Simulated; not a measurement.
Cu Kα1 powder pattern (kinematic, no thermal factors).
2θ (°) (relative intensity): 10.44 (19), 20.98 (3), 30.03 (2), 31.87 (2), 36.92 (88), 42.70 (50), 42.98 (100), 44.22 (5), 44.35 (2), 48.29 (1), 62.19 (55), 62.41 (28), 74.38 (11), 74.77 (22), 78.58 (25), 79.64 (1), 86.91 (1)

The pattern is computed from a structure relaxed with DFT PBE, scalar-relativistic, plane waves, PAW. No spin polarisation. Its elements are Al, N, Ti.

Question: Give the structure.

Answer: Ti$_{3}$AlN$_{4}$.
Space group P4/mmm (No. 123). a = 2.974 Å, b = 2.974 Å, c = 8.463 Å, α = 90.00°, β = 90.00°, γ = 90.00°
| atom | site | symmetry | x | y | z |
| --- | --- | --- | --- | --- | --- |
| Ti | 2g | 4mm | 0.0000 | 0.0000 | 0.7573 |
| Ti | 1c | 4/mmm | 0.5000 | 0.5000 | 0.0000 |
| Al | 1d | 4/mmm | 0.5000 | 0.5000 | 0.5000 |
| N | 1a | 4/mmm | 0.0000 | 0.0000 | 0.0000 |
| N | 2h | 4mm | 0.5000 | 0.5000 | 0.2596 |
| N | 1b | 4/mmm | 0.0000 | 0.0000 | 0.5000 |

A pattern alone doesn't exclude other cells with like lines; this is the one computed.

The structure comes from a generated guess; another structure or a mixture of phases may lie lower.

Wall-clock times with 8 atoms in the input, where recorded: PBE cell relaxation, 2.8 min; PBE single point, 4.7 min. They ran on one thread of Intel Xeon at 2.5 GHz (Skylake/Cascade Lake). This isn't a like-for-like benchmark. The hosts were shared, and the program was a development build.
